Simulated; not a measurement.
## SnIO3, a known structure type with other elements, at an estimated volume

```
I Sn O
1.0
     0.00000   -3.47347    5.06757
     2.86772   -1.95990   -5.06757
     3.71335    1.95990    5.06757
I Sn O
2 2 6
Direct
  0.63830 0.36170 0.08510
  0.36170 0.63830 0.91490
  0.84880 0.15120 0.45360
  0.15120 0.84880 0.54640
  0.04000 0.55700 0.74400
  0.44300 0.22700 0.74400
  0.77300 0.96000 0.74400
  0.96000 0.44300 0.25600
  0.55700 0.77300 0.25600
  0.22700 0.04000 0.25600
```

Single point with r2SCAN, no spin polarisation. Cutoff 500 eV, PAW datasets, 6×6×6 Γ-centred k mesh, fermi-dirac filling (width 0.0321 eV).

Problem. Is there a gap?

Solution. It is a metal, with about 5.9 states/eV a cell as the mean within 0.25 eV of the Fermi level, mostly I p (45 %) and O p (42 %).

Problem. Give the Bader charges.

Solution. Bader charges in e: Sn +1.91, I +1.09, O -1.00. In the mean Sn gives up most and O takes most.

Problem. What do density and ELF say about some of the short contacts?

Solution. Sn–O at 2.34 Å: least valence density 0.40 e/Å³ and ELF 0.26 there. I–O at 2.45 Å: least valence density 0.39 e/Å³ and ELF 0.30 there. Both are smooth PAW fields, read partly inside the augmentation spheres.

Problem. Is the cell too large or too small?

Solution. The pressure is -12.9 GPa (compression positive), so with the atoms held at these fractions the cell would first shrink; the forces are large, so a full relaxation may end otherwise.

Origin: a known structure type with other elements, at an estimated volume, so it need not be a known compound. Caveats: many states at the Fermi level without spin polarisation, so a magnetic state may lie lower.

Cost: the run behind this (10 atoms in its input) needed 2 min of wall time on one thread of Intel Xeon 6975P-C (Granite Rapids), with a peak memory of 1.2 GiB. The command was `dft run input.yaml --threads 1 --pin off --max-ram 2560MiB --backend cpu --events-out ev --progress --plain --runs-dir out`. The host was shared, so the time is rough. The program was a development build.
